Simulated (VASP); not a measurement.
# Al9N7 (a cell with a defect) in VASP: single point with PBE

Aim: the single point of Al9N7 (a cell with a defect) with PBE.

Everything below comes from runs of VASP 6.6.1. Logs are shortened: lines on timing, memory, paths and dates and some standing lists are left out, and cuts for length are marked.

### 1 The structure

The cell holds a defect, 16 atoms: a = 5.549 Å, b = 5.573 Å, c = 5.572 Å, α = 59.75°, β = 60.25°, γ = 60.03°.

The cell was built by a generator and needn't be a form met in nature.

### 2 Single point, PBE

Contents of INCAR:

```
  PREC = Accurate
  ENCUT = 520
  EDIFF = 1E-7
  ISMEAR = -1
  SIGMA = 0.1
  LREAL = Auto
  LASPH = T
  NELM = 100
  ALGO = Fast
  ISIF = 2
  LWAVE = F
  LCHARG = T
  GGA = PE
  LELF = T
  LVHAR = T
  NELECT = 63.0
  NBANDS = 45
```

Contents of KPOINTS:

```
regular mesh
0
Gamma
  4 4 4
```

Contents of POSCAR:

```
Al9N7
1.0
   -0.0000200000      3.9171010000      3.9303720000
    3.9528360000      0.0020140000      3.9283370000
    3.9586170000      3.9208480000     -0.0037670000
Al N
9 7
Direct
    0.9992590000      0.0234950000      0.9659040000
    0.0061230000      0.9923990000      0.4942410000
    0.9950040000      0.4972750000      0.9907160000
    0.0087490000      0.4858450000      0.5141300000
    0.4913750000      0.0192410000      0.9912840000
    0.4941240000      0.9955980000      0.5165820000
    0.5044080000      0.4936290000      0.0082000000
    0.4910230000      0.4946120000      0.5044600000
    0.2575290000      0.7542770000      0.7467750000
    0.2390660000      0.2582750000      0.2603710000
    0.2388580000      0.2600140000      0.7577920000
    0.2586630000      0.7316780000      0.2659950000
    0.7507470000      0.2507860000      0.2511990000
    0.7541880000      0.2515880000      0.7362260000
    0.7539860000      0.7563020000      0.2390760000
    0.7406450000      0.7715140000      0.7697000000
```

Potentials or basis: VASP PAW PBE potentials, release 64 (Al, N).

On the command line:

```
> cat potpaw_PBE.64/Al/POTCAR potpaw_PBE.64/N/POTCAR > POTCAR
> mpirun -np 1 vasp_std > vasp.out
```

OUTCAR:

```text
PREC = Accurate
   ENCUT = 520
   EDIFF = 1E-7
   ISMEAR = -1
   LREAL = Auto
   LASPH = T
   NELM = 100
   ISIF = 2
   GGA = PE
   NELECT = 63.0

 ion  position               nearest neighbor table
   1  0.999  0.023  0.966-  14 1.86  11 1.88   9 1.94  15 2.02  13 2.03  12 2.20   4 2.54   6 2.64
                             7 2.69   2 2.70   3 2.70   5 2.76   5 2.79   3 2.88   2 2.88   7 2.88
   2  0.006  0.992  0.494-  16 1.92  12 1.94  13 1.95  10 1.96   9 1.98  14 1.98   1 2.70   8 2.73
                             3 2.75   5 2.76   4 2.76   6 2.77   6 2.78   3 2.80   4 2.81   5 2.83
   3  0.995  0.497  0.991-  11 1.86  16 1.88  13 1.93  15 2.01  10 2.02   9 2.04   4 2.65   7 2.69
                             1 2.70   5 2.71   8 2.74   2 2.75   2 2.80   8 2.84   5 2.85   7 2.87
   4  0.009  0.486  0.514-  11 1.86  10 1.91  14 1.93  12 1.95  15 2.08  16 2.14   1 2.54   3 2.65
                             8 2.67   6 2.71   2 2.76   7 2.79   7 2.80   2 2.81   6 2.85   8 2.88
   5  0.491  0.019  0.991-  16 1.86  11 1.90  14 1.95  15 2.00  10 2.01  12 2.05   8 2.67   6 2.71
                             3 2.71   7 2.73   2 2.76   1 2.76   1 2.79   2 2.83   7 2.85   3 2.85
   6  0.494  0.996  0.517-   9 1.88  16 1.96  11 2.00  10 2.00  13 2.01  15 2.05   1 2.64   5 2.71
                             4 2.71   8 2.74   7 2.76   2 2.77   2 2.78   7 2.79   8 2.84   4 2.85
   7  0.504  0.494  0.008-  13 1.92  12 1.96  10 1.97   9 1.99  16 2.03  14 2.04   3 2.69   1 2.69
                             5 2.73   8 2.73   6 2.76   4 2.79   6 2.79   4 2.80   8 2.84   5 2.85
   8  0.491  0.495  0.504-  12 1.84  11 1.92  14 1.94  13 1.97   9 1.99  15 2.06   5 2.67   4 2.67
                             7 2.73   2 2.73   6 2.74   3 2.74   2 2.83   6 2.84   3 2.84   7 2.84
   9  0.258  0.754  0.747-   6 1.88   1 1.94   2 1.98   8 1.99   7 1.99   3 2.04   4 3.32   5 3.34

  10  0.239  0.258  0.260-   4 1.91   2 1.96   7 1.97   6 2.00   5 2.01   3 2.02
  11  0.239  0.260  0.758-   4 1.86   3 1.86   1 1.88   5 1.90   8 1.92   6 2.00
  12  0.259  0.732  0.266-   8 1.84   2 1.94   4 1.95   7 1.96   5 2.05   1 2.20
  13  0.751  0.251  0.251-   7 1.92   3 1.93   2 1.95   8 1.97   6 2.01   1 2.03
  14  0.754  0.252  0.736-   1 1.86   4 1.93   8 1.94   5 1.95   2 1.98   7 2.04
  15  0.754  0.756  0.239-   5 2.00   3 2.01   1 2.02   6 2.05   8 2.06   4 2.08
  16  0.741  0.772  0.770-   5 1.86   3 1.88   2 1.92   6 1.96   7 2.03   4 2.14

  LATTYP: Found a triclinic cell.
 ALAT       =     9.6264295506
 B/A-ratio  =     0.5766896656
 C/A-ratio  =     1.7418401351
 COS(alpha) =     0.0008389125
 COS(beta)  =     0.4838750258
 COS(gamma) =     0.8649125288

  Lattice vectors:

 A1 = (  -3.9643980000,  -7.8396820000,   3.9358710000)
 A2 = (  -0.0057810000,  -3.9188340000,   3.9321040000)
 A3 = ( -15.8229260000,  -3.9286230000,  -3.9187680000)

Analysis of symmetry for initial positions (statically):
=====================================================================
 Subroutine PRICEL returns:
 Original cell was already a primitive cell.

 Routine SETGRP: Setting up the symmetry group for a
 triclinic supercell.

 Subroutine GETGRP returns: Found  1 space group operations
 (whereof  1 operations were pure point group operations)
 out of a pool of  2 trial point group operations.

The static configuration has the point symmetry C_1 .

Analysis of symmetry for dynamics (positions and initial velocities):
=====================================================================
 Subroutine PRICEL returns:
 Original cell was already a primitive cell.

 Routine SETGRP: Setting up the symmetry group for a
 triclinic supercell.

 Subroutine GETGRP returns: Found  1 space group operations
 (whereof  1 operations were pure point group operations)
 out of a pool of  2 trial point group operations.

The dynamic configuration has the point symmetry C_1 .

 Subroutine INISYM returns: Found  1 space group operations
 (whereof  1 operations are pure point group operations),
 and found     1 'primitive' translations

----------------------------------------------------------------------------------------

                                     Primitive cell

  volume of cell :     121.8560

  direct lattice vectors                    reciprocal lattice vectors
    -0.000020000  3.917101000  3.930372000    -0.126398503  0.127738216  0.127121295
     3.952836000  0.002014000  3.928337000     0.126585010 -0.127682128  0.127251650
     3.958617000  3.920848000 -0.003767000     0.126212687  0.127496312 -0.127065175

  length of vectors
     5.549009308  5.572858161  5.571688414     0.220121460  0.220271363  0.219842012

  position of ions in fractional coordinates (direct lattice)
     0.999259000  0.023495000  0.965904000
     0.006123000  0.992399000  0.494241000
     0.995004000  0.497275000  0.990716000
     0.008749000  0.485845000  0.514130000
     0.491375000  0.019241000  0.991284000
     0.494124000  0.995598000  0.516582000
[... 8 lines left out ...]
     0.753986000  0.756302000  0.239076000
     0.740645000  0.771514000  0.769700000

  ion indices of the primitive-cell ions
   primitive index   ion index
                 1           1
                 2           2
                 3           3
                 4           4
                 5           5
                 6           6
[... 8 lines left out ...]
                15          15
                16          16

----------------------------------------------------------------------------------------

 KPOINTS: regular mesh

Automatic generation of k-mesh.
 Grid dimensions read from file:
 generate k-points for:    4    4    4

 Generating k-lattice:

  Cartesian coordinates                     Fractional coordinates (reciprocal lattice)
    -0.031599626  0.031934554  0.031780324     0.250000000  0.000000000 -0.000000000
     0.031646253 -0.031920532  0.031812913     0.000000000  0.250000000  0.000000000
     0.031553172  0.031874078 -0.031766294     0.000000000  0.000000000  0.250000000

  Length of vectors
     0.055030365  0.055067841  0.054960503

  Shift w.r.t. Gamma in fractional coordinates (k-lattice)
     0.000000000  0.000000000  0.000000000

 Subroutine IBZKPT returns following result:
 ===========================================

 Found     36 irreducible k-points:

 Following reciprocal coordinates:
            Coordinates               Weight
  0.000000  0.000000  0.000000      1.000000
  0.250000  0.000000  0.000000      2.000000
  0.500000  0.000000  0.000000      1.000000
 -0.000000  0.250000 -0.000000      2.000000
  0.250000  0.250000 -0.000000      2.000000
  0.500000  0.250000 -0.000000      2.000000
[... 16 lines left out ...]
  0.000000 -0.250000  0.250000      2.000000
  0.250000 -0.250000  0.250000      2.000000
 [... further k-points ...]
   k-points           NKPTS =     36   k-points in BZ     NKDIM =     36   number of bands    NBANDS=     45
   number of dos      NEDOS =    301   number of ions     NIONS =     16
   total plane-waves  NPLWV =  74088
   dimension x,y,z NGX =    42 NGY =   42 NGZ =   42
   dimension x,y,z NGXF=    84 NGYF=   84 NGZF=   84
   ions per type =               9   7
   NGX,Y,Z   is equivalent  to a cutoff of  12.58, 12.53, 12.53 a.u.
   NGXF,Y,Z  is equivalent  to a cutoff of  25.17, 25.06, 25.06 a.u.
 SYSTEM =  unknown system
   PREC   = accura    normal or accurate (medium, high low for compatibility)
   ISTART =      0    job   : 0-new  1-cont  2-samecut
   ICHARG =      2    charge: 1-file 2-atom 10-const
   ISPIN  =      1    spin polarized calculation?
   LNONCOLLINEAR =      F non collinear calculations
   LSORBIT =      F    spin-orbit coupling
   LASPH  =      T    aspherical Exc in radial PAW
   ENCUT  =  520.0 eV  38.22 Ry    6.18 a.u.  10.32 10.36 10.36*2*pi/ulx,y,z
   NELM   =    100;   NELMIN=  2; NELMDL= -5     # of ELM steps
   EDIFF  = 0.1E-06   stopping-criterion for ELM
   LREAL  =      T    real-space projection
   EDIFFG = 0.1E-05   stopping-criterion for IOM
   NSW    =      0    number of steps for IOM
   IBRION =     -1    ionic relax: 0-MD 1-quasi-New 2-CG
   NFREE  =      0    steps in history (QN), initial steepest desc. (CG)
   ISIF   =      2    stress and relaxation
   ISYM   =      2    0-nonsym 1-usesym 2-fastsym
   POTIM  = 0.5000    time-step for ionic-motion
   TEBEG  =    0.0;   TEEND  =   0.0 temperature during run
   PSTRESS=    0.0 pullay stress
   NELECT =      63.0000    total number of electrons
   NUPDOWN=      -1.0000    fix difference up-down
   EMIN   =  10.00;   EMAX   =-10.00  energy-range for DOS
   EFERMI =   0.00;   METHOD = LEGACY
   ISMEAR =    -1;   SIGMA  =   0.10  broadening in eV -4-tet -1-fermi 0-gaus
   EFERMI_NEDOS =   21; number of points for ismear=-14 and -15
   IALGO  =     68    algorithm
   IMIX   =      4    mixing-type and parameters
     AMIX     =   0.40;   BMIX     =  1.00
     AMIX_MAG =   1.60;   BMIX_MAG =  1.00
  volume/ion in A,a.u.               =       7.62        51.40
  Fermi-wavevector in a.u.,A,eV,Ry     =   1.313931  2.482970 23.489310  1.726416
  Thomas-Fermi vector in A             =   2.444220
   LORBIT       =      0    0 simple, 1 ext, 2 COOP (PROOUT), +10 PAW based schemes
   GGA     = PE    functional components
   LHFCALC =     F    Hartree Fock is set to
   AEXX    =    0.0000 exact exchange contribution
   IVDW    =     0    specifies the selected vdW correction
   LEPSILON=     F    determine dielectric tensor
   LRPA    =     F    only Hartree local field effects (RPA)
 non-spin polarized calculation
 RMM-DIIS sequential band-by-band and
  energy-cutoff  :      520.00
  volume of cell :      121.86
 maximum number of plane-waves:      3297
 NGX is ok and might be reduce to    42
   NGX = 21   NGY = 21   NGZ = 21

 number of electron      63.0000001 magnetization

 Free energy of the ion-electron system (eV)
  ---------------------------------------------------
  ext. energy  EPLUGINS =         0.00000000
  ---------------------------------------------------
  free energy    TOTEN  =       -73.05500382 eV

  energy without entropy =      -72.98497089  energy(sigma->0) =      -73.01998735

 E-fermi :  14.9651     XC(G=0): -12.8535

 val. band max:       14.9603988799   @ k =  -0.0000   0.5000  -0.0000
 cond. band min:      14.9656632193   @ k =   0.5000   0.2500   0.5000
 fundamental gap:      0.0052643394
 Fermi energy:        14.9650618650

 k-point     1 :       0.0000    0.0000    0.0000
  band No.  band energies     occupation
      1      -6.7668      2.00000
      2      -3.7481      2.00000
      3      -3.2938      2.00000
      4      -3.2015      2.00000
      5      -2.8514      2.00000
      6      -2.0645      2.00000
[... 35 lines left out ...]
     42      18.3164      0.00000
     43      21.7159      0.00000

 k-point     2 :       0.2500    0.0000    0.0000
  band No.  band energies     occupation
      1      -6.4397      2.00000
      2      -4.3037      2.00000
      3      -3.3746      2.00000
      4      -3.1643      2.00000
      5      -2.9804      2.00000
      6      -2.3014      2.00000
[... 35 lines left out ...]
     42      19.2067      0.00000
     43      21.0256      0.00000

 k-point     3 :       0.5000    0.0000    0.0000
  band No.  band energies     occupation
      1      -5.5587      2.00000
      2      -5.4790      2.00000
      3      -3.3761      2.00000
      4      -3.1041      2.00000
      5      -2.9913      2.00000
      6      -2.5878      2.00000
[... 919 lines left out ...]
      6      -2.4109      2.00000
[... 35 lines left out ...]
     42      20.2725      0.00000
     43      20.6272      0.00000

 k-point    24 :       0.2500   -0.2500    0.2500
  band No.  band energies     occupation
      1      -5.7988      2.00000
      2      -4.6583      2.00000
      3      -3.8005      2.00000
      4      -3.5729      2.00000
      5      -3.3575      2.00000
      6      -2.2026      2.00000
[... 35 lines left out ...]
     42      20.8090      0.00000
     43      20.9481      0.00000

 [... further k-points ...]

 [bands above 43 left out]

------------------------ aborting loop because EDIFF is reached ----------------------------------------

  FORCE on cell =-STRESS in cart. coord.  units (eV):
  Direction    XX          YY          ZZ          XY          YZ          ZX
  --------------------------------------------------------------------------------------
  -------------------------------------------------------------------------------------
  Total       81.9471027     85.2050387     83.7408865     -1.6449396      1.5177125      5.7419919
  in kB     1077.4500806   1120.2858030   1101.0349589    -21.6278580     19.9550608     75.4963807
  external PRESSURE =    1099.5902808 kB  Pullay stress =       0.0000000 kB

 VOLUME and BASIS-vectors are now :
 -----------------------------------------------------------------------------
  energy-cutoff  :      520.00
  volume of cell :      121.86
      direct lattice vectors                 reciprocal lattice vectors
    -0.000020000  3.917101000  3.930372000    -0.126398503  0.127738216  0.127121295
     3.952836000  0.002014000  3.928337000     0.126585010 -0.127682128  0.127251650
     3.958617000  3.920848000 -0.003767000     0.126212687  0.127496312 -0.127065175

 POSITION                                       TOTAL-FORCE (eV/Angst)
 -----------------------------------------------------------------------------------
      3.91650      7.70141      4.01612         6.860300      1.825697     -2.697419
      5.87930      1.96383      3.92068        -0.003316     -5.798893      0.186329
      5.88749      7.78298      5.86047         2.815003      1.163839     -3.451936
      3.95571      2.05107      1.94101         0.009823     -3.797181      0.998244
      4.00016      5.81148      2.00314         0.724913      2.373275     -1.022701
      5.98038      3.96298      5.85119        -1.560118     -0.074421      8.954754
[... 8 lines left out ...]
      3.93593      3.89234      5.93355         0.895247      0.683834      0.065936
      6.09660      5.92061      5.93888        -2.739408     -1.164253     -0.821768
 -----------------------------------------------------------------------------------
    total drift:                                0.008459     -0.007862      0.010497

  FREE ENERGIE OF THE ION-ELECTRON SYSTEM (eV)
  ---------------------------------------------------
  free  energy   TOTEN  =       -73.0550038180 eV

  energy  without entropy=      -72.9849708920  energy(sigma->0) =      -73.01998735
```

It took 13 min on 1 thread of Intel Xeon Platinum 8259CL at 2.50GHz (Skylake/Cascade Lake), shared host; peak memory 0.32 GiB.

What came out:

* Free energy: -73.0550 eV
* Largest force: 9.090 eV/Å
* Band gap on the k mesh: none (metal or under the smearing width)

Forces on the atoms (eV/Å):
```
Al   6.860  1.826 -2.697
Al  -0.003 -5.799  0.186
Al   2.815  1.164 -3.452
Al   0.010 -3.797  0.998
Al   0.725  2.373 -1.023
Al  -1.560 -0.074  8.955
Al   0.740  4.392 -0.193
Al  -5.154  0.613  2.079
Al  -1.191  1.610 -4.386
N   -1.629  0.031  0.332
N   -0.746  0.500 -0.029
N    0.361 -2.071  0.469
N   -0.737 -0.095 -0.552
N    1.355 -0.191  0.067
N    0.895  0.684  0.066
N   -2.739 -1.164 -0.822
```

Levels at points of the mesh, in eV from the Fermi level:
```
           k point  band 28  band 29  band 30  band 31  band 32  band 33  band 34  band 35  band 36  band 37
(0.00, 0.00, 0.00)    -3.61    -3.50     0.57     0.61     0.79     0.84     1.19     1.30     1.35     1.54
(0.50, 0.00, 0.00)    -3.91    -3.80    -3.42    -0.22     0.23     2.31     2.50     3.00     3.32     3.49
(0.00, 0.50, 0.00)    -4.46    -4.04    -3.75     0.00     0.46     2.68     2.75     2.95     3.06     3.31
(0.50, 0.50, 0.00)    -4.22    -4.09    -3.50    -0.85    -0.62     2.78     3.45     4.36     4.58     4.75
(0.00, 0.00, 0.50)    -3.74    -3.64    -3.18    -0.27     0.03     2.25     2.40     2.89     3.64     3.70
(0.50, 0.00, 0.50)    -4.46    -4.07    -3.58    -1.16    -0.30     2.59     3.53     4.44     4.58     4.69
(0.00, 0.50, 0.50)    -4.15    -4.05    -3.55    -0.75    -0.57     2.82     3.40     4.53     4.80     4.93
(0.50, 0.50, 0.50)    -4.37    -4.17    -3.67     0.01     0.48     2.46     2.76     3.01     3.17     3.38
```

Caveat: the cell carries a net charge on a neutralising background, which shifts energy and pressure; the cell is charged against a uniform background, so pressure and absolute levels hang on convention; the pressure on the cell as given is tens of GPa.
